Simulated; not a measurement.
**Sc2Ni2Sn single point**

Input file of the program:

```yaml
crystal:
  lattice:
    - [6.905292, 0.0, 0.0]
    - [0.021726, 3.331388, 0.0]
    - [0.0, 0.0, 23.74946975]
  atoms:
    - { symbol: Sc, position: [0.668661, 0.456399, 0.35790273] }
    - { symbol: Sc, position: [0.152783, 0.540527, 0.41010497] }
    - { symbol: Sc, position: [0.348371, 0.506707, 0.55833083] }
    - { symbol: Sc, position: [0.854611, 0.492484, 0.51100762] }
    - { symbol: Sn, position: [0.017365, 0.001508, 0.60938427] }
    - { symbol: Sn, position: [0.527173, 0.056307, 0.46359792] }
    - { symbol: Ni, position: [0.864651, 0.043501, 0.43095378] }
    - { symbol: Ni, position: [0.37805, 0.013417, 0.64209727] }
    - { symbol: Ni, position: [0.137561, 0.036972, 0.49464735] }
    - { symbol: Ni, position: [0.624268, 0.055365, 0.57643614] }
kpoints:
  mp_grid: { grid: [3, 5, 1], shift: [0.0, 0.0, 0.0] }
magnetization:
  spin_polarized: false
scf:
  occupations: { method: fermi_dirac, width: 0.0267 }
  lower_state_search: "off"
  max_iter: 200
hamiltonian:
  pseudopotentials: { kind: paw }
  xc: r2scan
efield:
  axis: 3
  dipole_correction: true
  amplitude: -0.016
basis:
  ecutwfc: 500
  fft_grid_basis: typed
output:
  forces: true
  stress: true
  eigenvalues: true
  populations: true
  elf: true
  write_potential: true
  volumetric_format: npy
  dos:
    e_range: [-12, 8]
    de: 0.05
    projected: { site_lists: { Ni: [Ni], Sc: [Sc], Sn: [Sn] } }
    method: { smearing: { sigma: 0.1, scheme: gaussian } }
  write_potential_components: true
checkpoint:
  read: saved_state
```

The run starts from an earlier solution of this cell. 

Output (shortened):

```
SCF iter   1: F=-44019.9530 eV  Δρ=3.99e-3  dr2=2.84e-1  dr2_τ=3.92e-3  p=-0.150 e·Å  D=-4.98e-2 V/Å  ΔV_dip=1.18 eV  dr2_dipole=3.43e-3  V_vac-E_F(+/−)=3.86/3.01 eV
SCF iter   2: F=-44019.7472 eV  Δρ=6.84e-3  dr2=4.67e-1  dr2_τ=2.40e-3  p=-0.182 e·Å  D=-6.03e-2 V/Å  ΔV_dip=1.43 eV  dr2_dipole=4.55e-2  V_vac-E_F(+/−)=4.34/3.25 eV  defer=3
SCF iter   3: F=-44020.1507 eV  Δρ=2.21e-3  dr2=6.30e-2  dr2_τ=3.24e-4  p=-0.168 e·Å  D=-5.58e-2 V/Å  ΔV_dip=1.32 eV  dr2_dipole=7.95e-3  V_vac-E_F(+/−)=4.22/3.23 eV  defer=35
SCF iter   4: F=-44020.2062 eV  Δρ=1.35e-3  dr2=8.19e-3  dr2_τ=1.15e-4  p=-0.155 e·Å  D=-5.15e-2 V/Å  ΔV_dip=1.22 eV  dr2_dipole=9.63e-5  V_vac-E_F(+/−)=4.11/3.22 eV  defer=36
SCF iter   5: F=-44020.2119 eV  Δρ=4.06e-4  dr2=1.38e-3  dr2_τ=8.57e-6  p=-0.155 e·Å  D=-5.14e-2 V/Å  ΔV_dip=1.22 eV  dr2_dipole=2.53e-4  V_vac-E_F(+/−)=4.13/3.24 eV  defer=36
SCF iter   6: F=-44020.2129 eV  Δρ=2.16e-4  dr2=3.77e-4  dr2_τ=2.45e-6  p=-0.153 e·Å  D=-5.07e-2 V/Å  ΔV_dip=1.21 eV  dr2_dipole=1.40e-5  V_vac-E_F(+/−)=4.13/3.26 eV  defer=36
SCF iter   7: F=-44020.2131 eV  Δρ=1.23e-4  dr2=1.56e-4  dr2_τ=2.25e-6  p=-0.152 e·Å  D=-5.03e-2 V/Å  ΔV_dip=1.20 eV  dr2_dipole=2.36e-6  V_vac-E_F(+/−)=4.13/3.26 eV  defer=36
SCF iter   8: F=-44020.2132 eV  Δρ=7.43e-5  dr2=4.83e-5  dr2_τ=3.77e-7  p=-0.152 e·Å  D=-5.05e-2 V/Å  ΔV_dip=1.20 eV  dr2_dipole=2.35e-6  V_vac-E_F(+/−)=4.13/3.26 eV  defer=36
SCF iter   9: F=-44020.2128 eV  Δρ=3.93e-5  dr2=1.54e-5  dr2_τ=9.21e-8  p=-0.152 e·Å  D=-5.04e-2 V/Å  ΔV_dip=1.20 eV  dr2_dipole=2.54e-6  V_vac-E_F(+/−)=4.13/3.26 eV  defer=36
SCF iter  10: F=-44020.2128 eV  Δρ=3.56e-5  dr2=6.50e-6  dr2_τ=4.10e-8  p=-0.152 e·Å  D=-5.04e-2 V/Å  ΔV_dip=1.20 eV  dr2_dipole=7.55e-8  V_vac-E_F(+/−)=4.13/3.26 eV  defer=36
SCF iter  11: F=-44020.2128 eV  Δρ=1.12e-5  dr2=7.98e-7  dr2_τ=7.90e-9  p=-0.152 e·Å  D=-5.04e-2 V/Å  ΔV_dip=1.20 eV  dr2_dipole=3.37e-10  V_vac-E_F(+/−)=4.13/3.26 eV  defer=36
SCF iter  12: F=-44020.2128 eV  Δρ=5.27e-6  dr2=2.22e-7  dr2_τ=3.24e-9  p=-0.152 e·Å  D=-5.04e-2 V/Å  ΔV_dip=1.20 eV  dr2_dipole=7.88e-9  V_vac-E_F(+/−)=4.13/3.26 eV  defer=36
SCF iter  13: F=-44020.2128 eV  Δρ=6.44e-6  dr2=2.18e-7  dr2_τ=1.42e-9  p=-0.152 e·Å  D=-5.04e-2 V/Å  ΔV_dip=1.20 eV  dr2_dipole=1.74e-8  V_vac-E_F(+/−)=4.13/3.26 eV
SCF iter  14: F=-44020.2128 eV  Δρ=3.44e-6  dr2=7.70e-8  dr2_τ=3.23e-10  p=-0.152 e·Å  D=-5.04e-2 V/Å  ΔV_dip=1.20 eV  dr2_dipole=6.64e-9  V_vac-E_F(+/−)=4.13/3.26 eV
Free energy (F): -44020.2128 eV
Harris-Foulkes:  -44020.2128 eV  (|F-HF|=5.03e-8)
Internal energy: -44020.1954 eV  (E = F + TS)
E sigma→0 (E₀):  -44020.2041 eV
Entropy (-TS):   -0.0175 eV (-1.746 meV/atom)
Fermi energy:    1.8146 eV
Dipole field:    D = -0.0505 V/Å  (p = -0.1525 e·Å, saw-weighted, corrected)
Work function:   not extracted (applied field tilts the vacuum); planar V_es + V_field profile in the machine report
Levels:          The Fermi level and band energies are counted from a zero that moves with the ramp; work functions are not
--- Forces (eV/Å), atoms counted from 1 ---
  atom   1  Sc     0.4051     0.4215     1.1102
  atom   2  Sc     0.5060     0.0507    -0.0077
  atom   3  Sc    -0.0281     0.6551     0.5258
  atom   4  Sc    -0.5771     1.0309     1.2737
  atom   5  Sn    -0.0335     0.1169     0.0902
  atom   6  Sn    -1.7586    -0.6174    -0.2924
  atom   7  Ni     0.5825    -0.6526    -2.2620
  atom   8  Ni    -0.5181    -0.0750    -0.1391
  atom   9  Ni     0.4911    -0.3981    -0.1553
  atom  10  Ni     0.9309    -0.5318    -0.1434
--- Stress (GPa, compression-positive) ---
       -0.0182      -0.1769      -0.6686
       -0.1769      -0.6490       0.1132
       -0.6686       0.1132       0.2397
  P = ⅓ Tr σ = -0.1425 GPa (-1.425 kbar)
--- Löwdin populations: 10 sites ---
  site symbol       q [e]
     0     Sc     10.6346
     1     Sc     10.6140
     2     Sc     10.6148
     3     Sc     10.6459
     4     Sn     14.3484
     5     Sn     14.6404
     6     Ni     17.8320
     7     Ni     17.8506
     8     Ni     17.7993
     9     Ni     17.8032
  spilling = 0.0085 (of n_electrons = 144.0000)
```

Origin: a slab in vacuum, so it need not be a known compound. Caveats: the exchange-correlation potential is rough where the density is thin; no spin polarisation, so a magnetic state may lie lower; the k mesh is coarse if the cell is a metal; atoms or cell far from equilibrium; stress is the mean over slab and vacuum.

Run time: the run behind this (10 atoms in its input) took 4.3 min on 2 threads (processor not recorded). The program was a development build.
